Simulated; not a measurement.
**ZnS with Ag replacing Zn: Gradients around a point defect**

Defect: Ag replacing Zn, cell charge -1, 48 atoms; a supercell of ZnS (wurtzite type, P6_3mc) built from a structure deposited in the COD, with the ions relaxed around the defect (PBE).

```yaml
crystal:
  lattice:
    - [7.62200, 0.00000, 0.00000]
    - [-5.71650, 9.90127, 0.00000]
    - [0.00000, 0.00000, 12.46800]
  atoms:
    - { symbol: Ag, position: [0.16792, 0.22634, 0.00697] }
    - { symbol: Zn, position: [0.16640, 0.22205, 0.50329] }
    - { symbol: Zn, position: [0.16622, 0.55376, 0.00139] }
    - { symbol: Zn, position: [0.16518, 0.55574, 0.50259] }
    - { symbol: Zn, position: [0.17207, 0.89287, 0.00104] }
    - { symbol: Zn, position: [0.16645, 0.88793, 0.50268] }
    - { symbol: Zn, position: [0.66305, 0.21730, 0.00011] }
    - { symbol: Zn, position: [0.66735, 0.22280, 0.50320] }
    - { symbol: Zn, position: [0.66851, 0.55790, 0.00091] }
    - { symbol: Zn, position: [0.66932, 0.55653, 0.50276] }
    - { symbol: Zn, position: [0.66319, 0.88855, 0.00021] }
    - { symbol: Zn, position: [0.66495, 0.88721, 0.50291] }
    - { symbol: Zn, position: [0.33406, 0.11180, 0.25450] }
    - { symbol: Zn, position: [0.33480, 0.11064, 0.75283] }
    - { symbol: Zn, position: [0.33357, 0.44414, 0.25487] }
    - { symbol: Zn, position: [0.33475, 0.44610, 0.75188] }
    - { symbol: Zn, position: [0.33280, 0.77731, 0.25050] }
    - { symbol: Zn, position: [0.33230, 0.77719, 0.75412] }
    - { symbol: Zn, position: [0.83325, 0.11116, 0.25425] }
    - { symbol: Zn, position: [0.83048, 0.10988, 0.75304] }
    - { symbol: Zn, position: [0.83225, 0.44310, 0.25006] }
    - { symbol: Zn, position: [0.83337, 0.44415, 0.75463] }
    - { symbol: Zn, position: [0.83387, 0.77815, 0.25040] }
    - { symbol: Zn, position: [0.83390, 0.77779, 0.75416] }
    - { symbol: S, position: [0.16670, 0.22234, 0.20416] }
    - { symbol: S, position: [0.16630, 0.22216, 0.69028] }
    - { symbol: S, position: [0.16684, 0.55474, 0.18957] }
    - { symbol: S, position: [0.16492, 0.55583, 0.68887] }
    - { symbol: S, position: [0.16783, 0.88979, 0.18944] }
    - { symbol: S, position: [0.16593, 0.88773, 0.68892] }
    - { symbol: S, position: [0.66570, 0.22076, 0.18918] }
    - { symbol: S, position: [0.66808, 0.22378, 0.68877] }
    - { symbol: S, position: [0.66634, 0.55558, 0.18929] }
    - { symbol: S, position: [0.66962, 0.55632, 0.68916] }
    - { symbol: S, position: [0.66630, 0.88897, 0.18897] }
    - { symbol: S, position: [0.66481, 0.88663, 0.68924] }
    - { symbol: S, position: [0.33414, 0.11027, 0.44237] }
    - { symbol: S, position: [0.33882, 0.10719, 0.93568] }
    - { symbol: S, position: [0.33507, 0.44621, 0.44280] }
    - { symbol: S, position: [0.34581, 0.45910, 0.93494] }
    - { symbol: S, position: [0.33265, 0.77720, 0.43842] }
    - { symbol: S, position: [0.32825, 0.77507, 0.94024] }
    - { symbol: S, position: [0.83089, 0.10965, 0.44229] }
    - { symbol: S, position: [0.81845, 0.10427, 0.93589] }
    - { symbol: S, position: [0.83305, 0.44421, 0.43805] }
    - { symbol: S, position: [0.83178, 0.44286, 0.94118] }
    - { symbol: S, position: [0.83383, 0.77805, 0.43842] }
    - { symbol: S, position: [0.83787, 0.78090, 0.94057] }
```

Atom numbers follow the list; atoms alike are taken as one site, whose name carries the number of the first.

The defect sits at fractional position (0.1679, 0.2263, 0.0070).

Computed with an electronic-structure code: DFT, r2SCAN, plane waves and PAW, scalar-relativistic, 500 eV cutoff, Γ-centred 3×2×2 k-points, Fermi–Dirac smearing 0.01 eV, cell charge -1.

C_Q = eQV_zz/h, which is 24.18 MHz for Q = 1 b and V_zz = 10²¹ V/m²; η = (V_xx − V_yy)/V_zz.

Moments used: Q(33S) = -69.40 mb; Q(67Zn) = 122.0 mb. A dash for C_Q marks nuclei without such a moment.

The last gradient column comes from a run on the pure host: its own cell of 4 atoms at the same lattice, r2SCAN, 10×10×6 k-points, ions relaxed with PBE. Small differences can come from the two k-meshes.

Question: List the sites by distance from the defect with their parameters.

Answer: The run is not spin-polarised.

```tsv
site	atoms alike	distance (Å)	V_zz (10²¹ V/m²)	η	C_Q (MHz)	V_zz (η) in the pure host
Ag	1	0.00	-0.88	0.97	–	Zn 0.033 (0.00)
S25	1	2.46	-4.31	0.03	7.24	0.19 (0.00)
S44	1	2.47	-4.70	0.25	7.88	0.19 (0.00)
S38	1	2.47	-4.65	0.33	7.80	0.19 (0.00)
S40	1	2.47	-4.69	0.14	7.87	0.19 (0.00)
Zn3	1	3.75	-1.75	0.72	-5.15	0.033 (0.00)
Zn6	1	7.29	0.43	0.87	1.27	0.033 (0.00)
S41	1	7.89	-0.18	0.51	0.306	0.19 (0.00)
```

The nearest sites are listed, then the nearest (where missing) and the farthest of each element: 8 of 48 sites, with |V_zz| up to 2.73 on the others.

Against the pure host, among the host's own atoms, the gradient tensor moves most on S44 at 2.47 Å, by 4.62 along its most changed direction (V_zz from 0.19 to -4.70, now along another axis); on S41, the farthest listed (7.89 Å), it moves by 0.14. On S44, S38, S40 and S41 the largest value lies along another axis than in the host, so the two V_zz can't be compared directly. On S25 the defect's part outweighs the host's, and V_zz turns sign along the same axis.

The impurity has 4 S at 2.46–2.47 Å.

The defect repeats with the cell of 48 atoms, so it feels its images. Zn6 and S41 lie about as near to a second image as to the first, so V_zz and η there (zeros too) aren't those beside a lone defect. The shape of the repeated cell lowers the symmetry of the defect's site from 3m to 1, so η and the spread among like neighbours partly reflect the cell. A uniform background compensates the cell's charge. Without spin–orbit coupling (the program notes it for Ag) the gradients can shift by some per cent, and by up to a factor of two, as the program warns. With these PAW files V_zz is typically within 2 to 3 % of all-electron values, but misses above 10 % occur on Zn. Where η is near 1 the sign of V_zz means little.

Run times: of two timed runs behind this (inputs of 4 to 48 atoms), the shorter took 57 s of wall time and the longer 5.6 min, on 1 to 4 threads of Arm Neoverse N1 or Arm Neoverse V1. Launch command of the longer: `dft run input.yaml --threads 4 --pin off --max-ram 8192MiB --backend cpu --events-out ev --progress --plain --runs-dir out`. The machines were shared with other jobs. The program was a development build.
